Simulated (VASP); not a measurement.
# MoTe₂: DFT settings for training a machine-learned force field, 6 variants

MoTe₂, P6_3/mmc (no. 194), 24 atoms in the cell. PBE with D3(BJ), machine-learned force field (training under varied DFT settings); PAW potentials Te, Mo (PBE set).

| k mesh | DFT setting moved | Force error on the training data (meV/Å) | Energy error on the training data (meV/atom) | Change of the training forces when computed anew to a tighter threshold (meV/Å) | MD steps with a DFT calculation | MD steps |
|---|---|---|---|---|---|---|
| 2 × 2 × 1 | as recommended | 11.6 | 0.078 | 1.31 | 41 | 2000 |
| 1 × 1 × 1 | Gamma point alone | 21.2 | 0.209 | 1.86 | 69 | 2000 |
| 2 × 2 × 1 | wider smearing | ? | ? | ? | ? | ? |
| 2 × 2 × 1 | narrow smearing | 11.5 | 0.079 | 0.97 | 41 | 2000 |
| 2 × 2 × 1 | loose EDIFF | 12.0 | 0.082 | 3.77 | 41 | 2000 |
| 2 × 2 × 1 | no real-space projectors, PREC=Accurate | 7.8 | 0.062 | 0.12 | 41 | 2000 |

What would be expected in the open row?

Answer: Force error on the training data (meV/Å): 11.4, Energy error on the training data (meV/atom): 0.079, Change of the training forces when computed anew to a tighter threshold (meV/Å): 1.15, MD steps with a DFT calculation: 41, MD steps: 2000.

Limits: Each row's error is against its own DFT data and its own structures: it shows how well they can be learned, not how right they are.

## Input of the first row

INCAR.step1:
```
SYSTEM = Te2Mo
PREC = Normal ; ENCUT = 300
EDIFF = 1E-6 ; ISMEAR = 0
SIGMA = 0.05 ; ALGO = Normal
LREAL = Auto ; LASPH = .TRUE.
NELM = 80 ; NELMIN = 4
LWAVE = .FALSE. ; LCHARG = .FALSE.
GGA = PE ; IVDW = 12
KPAR = 2 ; NCORE = 4
IBRION = 0 ; NSW = 2000
POTIM = 3 ; TEBEG = 150
TEEND = 300 ; ISYM = 0
MDALGO = 3 ; LANGEVIN_GAMMA = 10 10
ISIF = 2 ; RANDOM_SEED = 124799 0 0
ML_LMLFF = .TRUE. ; ML_MODE = train
NWRITE = 0 ; ML_MCONF = 600
ML_MB = 1200
```

INCAR.step2:
```
SYSTEM = Te2Mo
ML_LMLFF = .TRUE. ; ML_MODE = refit
LWAVE = .FALSE. ; LCHARG = .FALSE.
```

INCAR.step3:
```
SYSTEM = Te2Mo
PREC = Normal ; ENCUT = 300
EDIFF = 1E-7 ; ISMEAR = 0
SIGMA = 0.05 ; ALGO = Normal
LREAL = Auto ; LASPH = .TRUE.
NELM = 80 ; NELMIN = 4
LWAVE = .FALSE. ; LCHARG = .FALSE.
GGA = PE ; IVDW = 12
KPAR = 2 ; NCORE = 4
IBRION = 11 ; ISIF = 2
NSW = 5 ; ISYM = 0
```

KPOINTS.step1:
```
k-points
0
Gamma
  2 2 1
```

KPOINTS.step2:
```
k-points
0
Gamma
  1 1 1
```

POSCAR.fr:
```
  0.325055784820    0.159787823719    0.377039336497
  0.341845806308    0.674942968159    0.379483058797
  0.828512875316    0.167874520083    0.381473891174
  0.844991518288    0.674055033295    0.371648558243
  0.170664182931    0.346933679360    0.879616320611
  0.162034607061    0.833622218629    0.876527298891
  0.662401834686    0.331890555583    0.877517903922
  0.668911233373    0.829780056328    0.880548032210
  0.340919824238    0.177038798543    0.115587055456
  0.332543477589    0.666116184430    0.120255848649
  0.826772149640    0.158400522467    0.122210918765
  0.836619667709    0.664960218106    0.117431310508
  0.154141496842    0.325217738582    0.622943043373
  0.161516631080    0.833452427520    0.620556838085
  0.647877916431    0.338879811187    0.619181078276
  0.662494086213    0.824434956544    0.612270715090
  0.327654729270    0.168583465914    0.751730238050
  0.330042408260    0.675423269998    0.745996340793
  0.825732973599    0.153124374788    0.750637240961
  0.818963366797    0.668816149887    0.745019134189
  0.164497047423    0.329292009672    0.253128481700
  0.179637953894    0.846526054354    0.244665787370
  0.656726008636    0.325616879350    0.251415570214
  0.661184962408    0.819041380824    0.246766940790

  0.313323510721    0.160315073178    0.370671881886
  0.343015174728    0.677297925278    0.373725583163
  0.823255720817    0.181698644576    0.367811844325
  0.817426562276    0.670407771439    0.370679065578
  0.165782804957    0.335428946198    0.874798897552
  0.152817309163    0.826759698309    0.879008923642
  0.653636859839    0.334654722184    0.873804561531
  0.669686645151    0.853168907349    0.873282922618
  0.306766979381    0.166684885836    0.109293774399
  0.328818594136    0.664024062585    0.117025931777
  0.803768697130    0.167062479853    0.114137000835
  0.824516936632    0.671652210114    0.107947979323
  0.150390866398    0.312648021436    0.614437053271
  0.158224529183    0.825351441856    0.610535226007
  0.659454992457    0.337795635167    0.615436942876
  0.643164175327    0.823056327935    0.616170795977
  0.323468606211    0.155284433739    0.745463187306
  0.320634272158    0.665221411829    0.748576902624
  0.816451465642    0.168136241861    0.741860107923
  0.830044658876    0.679541679386    0.744422599717
  0.166428908893    0.341524435918    0.239990516319
  0.152594506022    0.826935695048    0.243448031390
  0.625648550862    0.330693708349    0.238270030629
  0.656033726248    0.843742149946    0.241274684911

  0.314108305283    0.195379176204    0.359270677116
  0.338427563049    0.711934423141    0.357846280712
  0.827508207196    0.212327918917    0.359259456019
  0.815485413953    0.695268387806    0.363610968398
  0.149114184410    0.315342169576    0.866318683799
  0.144810504080    0.808943815978    0.861716115427
  0.646643156207    0.303777225096    0.863992481563
  0.638596823038    0.824415485787    0.862127361585
  0.325780410700    0.207867449096    0.100592077562
  0.343250631620    0.708710861737    0.099222167044
  0.811429416944    0.197496864986    0.093248289311
  0.820465688331    0.691704806539    0.097595962323
  0.143103634522    0.332656613523    0.598933767245
  0.145591433782    0.838514118803    0.603469653061
  0.632588437701    0.320193128410    0.602223987957
  0.661543817072    0.818809597510    0.607254541945
  0.314704770245    0.154858279555    0.738846256118
  0.304998668106    0.645862377532    0.734380140316
  0.816369357008    0.158186231598    0.728151913731
  0.810720234321    0.649515738820    0.735857728352
  0.161402104311    0.377003156081    0.226231875390
  0.164751031789    0.871287718874    0.228423763796
  0.652635770139    0.366352001605    0.226395027970
  0.673554482579    0.879656866611    0.226251964521

  0.348192223104    0.207516643811    0.360199953765
  0.338520042046    0.724323164042    0.362713198777
  0.857320132565    0.239907008862    0.357246242913
  0.834431467566    0.731630964157    0.368286346232
  0.167055040157    0.375900769232    0.867175455605
  0.174022975193    0.894834420426    0.871762275474
  0.671654056075    0.386518959078    0.880078862033
  0.675628142165    0.883319876586    0.866377020888
  0.364351072341    0.235930610592    0.104732089775
  0.351064749359    0.725712780857    0.095038251633
  0.841664649190    0.228942107199    0.110415541904
  0.853209485746    0.717472219052    0.103384676992
  0.173344070181    0.399572718645    0.606500166890
  0.171947750510    0.885558209380    0.604861603476
  0.666563835165    0.378290070583    0.614277120099
  0.674944108151    0.883362012013    0.617795997599
  0.329130417150    0.217643735647    0.738932504932
  0.326380409591    0.715974121332    0.738632761764
  0.834306134697    0.229226199654    0.741648366910
  0.842346042027    0.711925866080    0.743074354706
  0.194382643423    0.401814984222    0.237038857276
  0.161226393634    0.877501355044    0.230194745926
  0.687612879900    0.405119207665    0.236452270151
  0.681901609380    0.894995374562    0.227915074052
```

POSCAR.step1:
```
Te2Mo
1.0
    7.036400000000      0.000000000000      0.000000000000
   -3.518200000000      6.093701151200      0.000000000000
    0.000000000000      0.000000000000     13.973600000000
Te Mo
16 8
Direct
    0.319975220320      0.153626719751      0.377933582089
    0.342511396126      0.677852445303      0.379471058565
    0.824757296194      0.158939536644      0.382214972966
    0.848616144233      0.669352411561      0.373704319585
    0.166372535437      0.349087493796      0.879871138893
    0.151484554865      0.832509241103      0.874005327302
    0.658898162458      0.328528314468      0.875937167065
    0.671074793874      0.832712174136      0.876469093470
    0.340911825340      0.174837615223      0.113945167868
    0.326315839712      0.657009999938      0.120256504158
    0.822440207863      0.166870389136      0.120837325781
    0.825579154552      0.656348538399      0.119298833527
    0.150688959042      0.319989632625      0.621965187493
    0.162968646387      0.844856341129      0.624076892093
    0.650970830621      0.336012777593      0.616269436820
    0.667163353894      0.833762944055      0.612462057931
    0.330083634970      0.164148098509      0.754130648645
    0.326892499000      0.673933599024      0.745281218456
    0.826370639670      0.158391172242      0.756220578615
    0.850150238478      0.690610070971      0.752756267729
    0.178010773504      0.341610892690      0.247395324601
    0.172717649558      0.846629576429      0.248297285888
    0.668172091298      0.333124362268      0.252615860592
    0.662804962538      0.831833142677      0.251040740090
```

POSCAR.step2:
```
Te2Mo
1.0
    7.0364000000      0.0000000000      0.0000000000
   -3.5182000000      6.0937011512      0.0000000000
    0.0000000000      0.0000000000     13.9736000000
Te Mo
16 8
Direct
    0.3333333334      0.1666666667      0.3790000000
    0.3333333334      0.6666666667      0.3790000000
    0.8333333334      0.1666666667      0.3790000000
    0.8333333334      0.6666666667      0.3790000000
    0.1666666667      0.3333333334      0.8790000000
    0.1666666667      0.8333333333      0.8790000000
    0.6666666667      0.3333333334      0.8790000000
    0.6666666667      0.8333333333      0.8790000000
    0.3333333334      0.1666666667      0.1210000000
    0.3333333334      0.6666666667      0.1210000000
    0.8333333334      0.1666666667      0.1210000000
    0.8333333334      0.6666666667      0.1210000000
    0.1666666667      0.3333333334      0.6210000000
    0.1666666667      0.8333333333      0.6210000000
    0.6666666667      0.3333333334      0.6210000000
    0.6666666667      0.8333333333      0.6210000000
    0.3333333334      0.1666666667      0.7500000000
    0.3333333334      0.6666666667      0.7500000000
    0.8333333334      0.1666666667      0.7500000000
    0.8333333334      0.6666666667      0.7500000000
    0.1666666667      0.3333333334      0.2500000000
    0.1666666667      0.8333333333      0.2500000000
    0.6666666667      0.3333333334      0.2500000000
    0.6666666667      0.8333333333      0.2500000000
```

POSCAR.step3:
```
Te2Mo
1.0
    7.036400000000      0.000000000000      0.000000000000
   -3.518200000000      6.093701151200      0.000000000000
    0.000000000000      0.000000000000     13.973600000000
Te Mo
16 8
Direct
    0.320943820510      0.153337236906      0.376800012543
    0.342692243395      0.678099204238      0.379641235819
    0.825161678573      0.160499680421      0.382384878210
    0.848557206057      0.670572637472      0.372160624155
    0.167796627609      0.349267797533      0.879880062096
    0.153667210935      0.832879035044      0.874014382547
    0.658815492422      0.329243362235      0.876106090574
    0.672261709716      0.832402916479      0.876681814005
    0.341065331341      0.175301628515      0.114607551680
    0.325941735357      0.658537536681      0.120520695840
    0.823075696367      0.164516942816      0.121080496202
    0.828370119369      0.658915804333      0.118512728967
    0.150480903958      0.319938903956      0.622104651028
    0.162360160122      0.841578049240      0.623555737569
    0.649510730483      0.337422525202      0.616448526227
    0.666404949392      0.831510445358      0.612052268137
    0.329861530603      0.164641380074      0.753847417676
    0.326482976389      0.675691753046      0.745422653140
    0.827003966393      0.156232031168      0.756356369042
    0.844611647737      0.688245562468      0.751258184557
    0.177086751656      0.340125586726      0.248563376345
    0.174297520579      0.848149301904      0.248009220244
    0.665938645863      0.331110579478      0.253289792493
    0.661221549819      0.828263453822      0.250419654306
```

Commands (each step's output is kept before the next begins):
```
cat potpaw_PBE.64/Te/POTCAR potpaw_PBE.64/Mo/POTCAR > POTCAR
# POSCAR: the crystal's sites, moved at random by about 0.06 A along each axis
cp INCAR.step1 INCAR
cp KPOINTS.step1 KPOINTS
cp POSCAR.step1 POSCAR
mpirun -np 8 vasp_std > vasp.out
cp ML_ABN ../ML_AB.mesh
cp ML_ABN ML_AB
cp INCAR.step2 INCAR
cp KPOINTS.step2 KPOINTS
cp POSCAR.step2 POSCAR
mpirun -np 8 vasp_gam > vasp.out
# POSCAR.fr: 4 further structures after the one in POSCAR, taken evenly from ML_AB
cp INCAR.step3 INCAR
cp KPOINTS.step1 KPOINTS
cp POSCAR.step3 POSCAR
mpirun -np 8 vasp_std < POSCAR.fr > vasp.out
```

Changes of the last row against the first:
```
(steps 1 and 3)
- PREC = Normal
- LREAL = Auto
+ PREC = Accurate
+ LREAL = False
```

VASP 6.6.1 took 1273 s on 8 cores (Intel Xeon Platinum 8259CL @ 2.50GHz (Skylake/Cascade Lake)), a shared host.
